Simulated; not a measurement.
## CdHg, settings compared

The input file (plane waves):

```yaml
crystal:
  lattice:
    - [2.346594, 4.064417, 0.0]
    - [-2.346594, 4.064417, 0.0]
    - [0.0, 0.0, 7.565919]
  atoms:
    - { symbol: Hg, position: [0.3333, 0.3334, 0.382] }
    - { symbol: Hg, position: [0.6666, 0.6667, 0.882] }
    - { symbol: Cd, position: [0.3333, 0.3334, 0.0] }
    - { symbol: Cd, position: [0.6666, 0.6667, 0.5] }
  symmetry: { tolerance: 0.0003 }
kpoints:
  mp_grid: { grid: [5, 5, 3], shift: [0, 0, 0] }
magnetization:
  spin_polarized: false
scf:
  occupations: { method: fermi_dirac }
hamiltonian:
  pseudopotentials: { kind: paw }
  xc: r2scan
basis:
  ecutwfc: 500
output:
  forces: true
  stress: true
  eigenvalues: true
  write_density: true
  write_potential: true
  elf: true
  volumetric_format: npy
```

Launch command:

```bash
dft run input.yaml --threads 1 --pin off --max-ram 2560MiB --backend cpu --events-out ev --progress --plain --runs-dir out
```

Origin of the cell: a known structure type with other elements, at an estimated volume, so it need not be a known compound.

The smearing width isn't typed, so it takes its default of 0.1 eV.

Output of this run (shortened):

```
Warning: the atoms were moved onto the symmetric positions of the space group found under crystal.symmetry.tolerance 3.0e-4 (fractional; no operation is sought that the atoms, as they stand i […]
Pseudopotentials: kind: paw
Pseudopotential: Hg, paw, valence charge 20, recommended cutoff 500 eV (meta_gga), Hg.paw
Pseudopotential: Cd, paw, valence charge 20, recommended cutoff 500 eV (meta_gga), Cd.paw
Functional definition: r2SCAN
  exchange = r2scan_x(k0 = k0, k1 = k1, a1 = a1)
  correlation = r2scan_c
Crystal: 4 atoms, lattice volume = 144.320 Å³
Basis set: ecut = 500 eV, 3693 PW (Γ), exchange–correlation on 144×144×240 points (64 copies of the dense FFT grid, shifted against one another)
Bands: 48, of which v1, the nominal top of the filled ones, is band 40 counted from 1 (39 counted from 0)
Symmetry: 12 space group operations
[… 8 lines left out …]
Initial density: superposition of atomic densities (neutral atoms: chi_scale 0, normalization atom), corrected by the library's trained network
Functional: x = r2scan, c = r2scan; τ floored in thin density (d = 2e-4 eV/Å³)
SCF iter   1: F=—  HF=-44191.063151 eV  Δρ=5.87e-3  dr2=3.32e-2  dr2_τ=1.13e-2  defer=1
SCF iter   2: F=—  HF=-44191.072395 eV  Δρ=4.67e-3  dr2=3.15e-2  dr2_τ=3.95e-3  defer=9
SCF iter   3: F=—  HF=-44191.062134 eV  Δρ=7.05e-4  dr2=5.31e-4  dr2_τ=6.07e-5  defer=9
SCF iter   4: F=—  HF=-44191.062207 eV  Δρ=1.36e-4  dr2=3.73e-5  dr2_τ=2.75e-6  defer=9
SCF iter   5: F=—  HF=-44191.062130 eV  Δρ=1.34e-4  dr2=1.93e-5  dr2_τ=1.09e-6  defer=9
SCF iter   6: F=—  HF=-44191.062125 eV  Δρ=1.50e-5  dr2=1.87e-7  dr2_τ=4.10e-8  defer=9
SCF iter   7: F=-44191.062125 eV  HF=-44191.062125 eV  Δρ=4.29e-6  dr2=3.13e-8  dr2_τ=5.12e-9
SCF 1 converged in 7 iterations: F = -44191.062125 eV  dr2 = 3.13e-8
SCF converged after 7 iterations
Free energy (F): -44191.062125 eV
Harris-Foulkes:  -44191.062125 eV  (|F-HF|=9.58e-9)
Internal energy: -44191.017878 eV  (E = F + TS)
E sigma→0 (E₀):  -44191.040002 eV
Entropy (-TS):   -0.044248 eV (-11.062 meV/atom)
Fermi energy:    7.729207 eV
--- Per-component energies (eV) ---
  E_band       = -2207.471621
  E_kinetic    = 2219.355784
  E_local      = -15082.770426  (includes V_loc(G=0)·N_el)
  E_nonlocal   = 212.024464
  E_hartree    = 6741.394588
  E_xc         = -751.857149
  E_vxc        = -1072.100130  (∫ρ·V_xc dr)
  E_paw        = -28153.590638  (= ΣΔE_a)
  E_vpaw       = -2043.334886  (= ΣTr[D̂ρ^β])
  E_aug_tail   = 0.000783  (compensation charges beyond the density's cutoff)
  E_vtau       = 76.565524  (kinetic-family band-sum trace: ∫τ·v_τ [+ j·A + Jᵃ·Aᵃ] dr)
  E_ewald      = -9374.147887
  E_core_change = -1.427397  (= ΣΔE_core)
  E_smearing   = -0.044248  (= −TS)
  Σ components = -44191.062125   (vs F -44191.062125, Δ=0.00e0)
--- Forces (eV/Å), atoms counted from 1 ---
  atom   1  Hg     0.000000     0.000000    -0.064862
  atom   2  Hg     0.000000    -0.000000    -0.064862
  atom   3  Cd     0.000000     0.000000     0.064638
  atom   4  Cd    -0.000000    -0.000000     0.064638
  max |Σ_I F_I| component: 4.48e-4 eV/Å
--- Stress (GPa, compression-positive) ---
       -0.714279       0.000000       0.000000
        0.000000      -0.714279       0.000000
        0.000000       0.000000      -0.987048
  P = ⅓ Tr σ = -0.8052 GPa (-8.052 kbar)
```

The same input was run again with these changes:

1. `kpoints.mp_grid.grid` [5, 5, 3] → [4, 4, 2]; `basis.ecutrho_ratio` default → 6
2. `scf.mixing.preconditioner` default → ldos; `scf.occupations.method` fermi_dirac → tetrahedron_uncorrected; `scf.algorithm` default → direct_min
3. `basis.ecutwfc` 500 → "22.0 Ry"
4. `kpoints.mp_grid.shift` [0, 0, 0] → [0.5, 0.5, 0.5]; `scf.occupations.width` default → 0.15; `basis.ecutwfc` 500 → "44.1 Ry"

```tsv
run	end	SCF iterations	P (GPa)	max force component (eV/Å)	moment (μB)	ΔE(σ→0) (meV/atom)
base	converged	7	-0.81	0.065	–	0
1	converged	7	-0.03	0.073	–	45.69
2	input refused	0	–	–	–	–
3	converged	7	-0.78	0.068	–	131.25
4	converged	7	-0.68	0.016	–	22.25
```

Energies are compared only where functional, datasets, charge and starting cell are the same.

Not properties of the system: run 1 (too coarse or loose: `kpoints.mp_grid.grid` = [4, 4, 2]), run 3 (too coarse or loose: `basis.ecutwfc` = "22.0 Ry").

Caveats of the base run: no spin-orbit coupling, though heavy elements are present; the k mesh is coarse if the cell is a metal.

Run 3: the cutoff lies below the datasets' advice.
Run 4: the k mesh keeps only part of the crystal's symmetry.

The base run ran for 14 s on 1 thread of Arm Neoverse V2, on a shared host, peak memory 0.66 GiB, from the program's own first density.
